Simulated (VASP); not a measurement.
BPt:

```
B Pt
1.0
    -1.61132    1.61132    2.25163
     1.61132   -1.61132    2.25163
     1.61132    1.61132   -2.25163
B Pt
1 1
Direct
  0.50000 0.50000 0.00000
  0.00000 0.00000 0.00000
```

The cell was built by a generator and needn't be a form met in nature.

- Program: VASP 6.6.1
- Task: relaxation of cell and atoms
- Functional: SCAN
- Potentials or basis: VASP PAW PBE potentials, release 64 (B, Pt)
- Cutoff: 600 eV
- k mesh: 12 × 12 × 12
- Occupations: gaussian, width 0.05 eV
- Spin: no spin polarisation

At the start: pressure -9.8 GPa; volume 11.69 Å³/atom.

Task: How do energy, volume and symmetry change on relaxing?

Result: Over 6 steps the energy falls by 15.5 meV/atom and the volume is 11.22 Å³/atom (-4.1 %); space group Fm-3m (No. 225, to 0.05 Å).

The path:
```tsv
step	energy change (eV)	largest force (eV/Å)	pressure (GPa)	volume (Å³)
1	0.0000	0.0000	-9.82	23.38
2	0.0527	0.0000	20.10	21.04
3	-0.0300	0.0000	-0.16	22.46
4	-0.0300	0.0000	0.07	22.45
5	-0.0309	0.0000	0.10	22.44
6	-0.0310	0.0000	0.13	22.44
```

Final structure:
```xyz
2
Lattice="-1.5830 1.5830 2.2384 1.5830 -1.5830 2.2384 1.5830 1.5830 -2.2384" Properties=species:S:1:pos:R:3 pbc="T T T"
B     0.0000    0.0000    2.2384
Pt    1.5830    1.5830   -2.2384
```

Caveat: the PAW data sets were made with another functional, which shifts forces and pressure a little.

The SCAN cell relaxation behind this (2 atoms in its input) took 18 min on one MPI rank of Intel Xeon Platinum 8488C (Sapphire Rapids). Launch command: `mpirun -np 1 vasp_std > vasp.out`. The host was shared, so the time is rough.
